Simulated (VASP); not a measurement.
Runs of VASP 6.6.1 on WSeS. The cell holds a sheet with vacuum, 3 atoms: a = 3.238 Å, b = 3.238 Å, c = 19.200 Å, α = 90.00°, β = 90.00°, γ = 120.00°. The cell was built by a generator and needn't be a form met in nature.

| task | level | spin | cell | k mesh | cutoff (eV) | grid for exact exchange (PRECFOCK) | dipole correction | screening parameter | gap on the mesh (eV) | largest force (eV/Å) |
| --- | --- | --- | --- | --- | --- | --- | --- | --- | --- | --- |
| work function | HSE06 | off | P3m1, 58.09 Å³/atom | 6 × 6 × 1 | 520 | Fast | yes | 0.2 1/A | (b) | 0.28 |
| relaxation of cell and atoms | r2SCAN+rVV10 | off | relaxed | 12 × 12 × 1 | 600 | - | no | - | 1.84 | - |
| work function | PBEsol | non-collinear, zero start, SOC | P3m1, 58.09 Å³/atom | 12 × 12 × 1 | 520 | - | yes | - | - | 0.10 |
| work function | PBEsol | off | P3m1, 58.09 Å³/atom | 12 × 12 × 1 | 520 | - | yes | - | 1.72 | (a) |

Alike in all rows: potentials or basis VASP PAW PBE potentials, release 64 (S, W_sv, Se); smearing gaussian 0.03 eV.

**Question.** Estimate the missing entries.

**Answer.** (a) 0.12; (b) 2.21.

Caveats: the PAW data sets were made with another functional, which shifts forces and pressure a little; spin-orbit coupling is left out, which moves the levels of the heavy elements (some runs).

A k mesh can miss the band edges, and rows without SOC leave out spin-orbit coupling on Se, W.

Time and hardware: 4 timed runs behind this needed 30 s to 44 min of wall time each, on 4 MPI ranks of Intel Xeon Platinum 8488C (Sapphire Rapids). Launch command of the longest: `mpirun -np 4 vasp_std > vasp.out`. The hosts were shared with other jobs.
